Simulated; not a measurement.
## Relaxing HfS$_{2}$ in the fluorite type

First guess:

```
CELL_PARAMETERS angstrom
0.00000 2.87964 2.87964
2.87964 0.00000 2.87964
2.87964 2.87964 0.00000
ATOMIC_POSITIONS crystal
Hf 0.00000 0.00000 0.00000
S 0.25000 0.25000 0.25000
S 0.75000 0.75000 0.75000
```

The calculation used DFT, PBE, PAW with the program's default frozen-core files, scalar-relativistic.

Cell and atoms relax within the symmetry of the start on a 12×12×12 k mesh with 0.05 eV Fermi–Dirac smearing.

The start is built from a prototype, known or not as a phase of this compound; the cutoff is 420 eV.

No spin–orbit coupling, which matters for the heavy atoms here.

Question: What is the pressure of the first guess?

Answer: 40.4 GPa.

Question: What does it relax to?

Answer: a = 6.234 Å, b = 6.234 Å, c = 6.234 Å, α = 90.00°, β = 90.00°, γ = 90.00° (conventional cell), 20.19 Å³ per atom:
```xyz
3
Lattice="0.0000 3.1171 3.1171 3.1171 0.0000 3.1171 3.1171 3.1171 0.0000" Properties=species:S:1:pos:R:3 pbc="T T T"
Hf    0.0000    0.0000    0.0000
S     1.5585    1.5585    1.5585
S     4.6756    4.6756    4.6756
```

Question: How much energy does the relaxation release?

Answer: 445 meV/atom.

The run behind this (3 atoms in its input) took 40 s (wall time) on one thread of Intel Xeon Platinum 8488C (Sapphire Rapids), with a peak memory of 0.46 GiB. Launch command: `dft run input.yaml --threads 1 --pin off --max-ram 3072MiB --backend cpu --events-out ev --progress --plain --runs-dir out`. The host was shared, and the program was a development build.
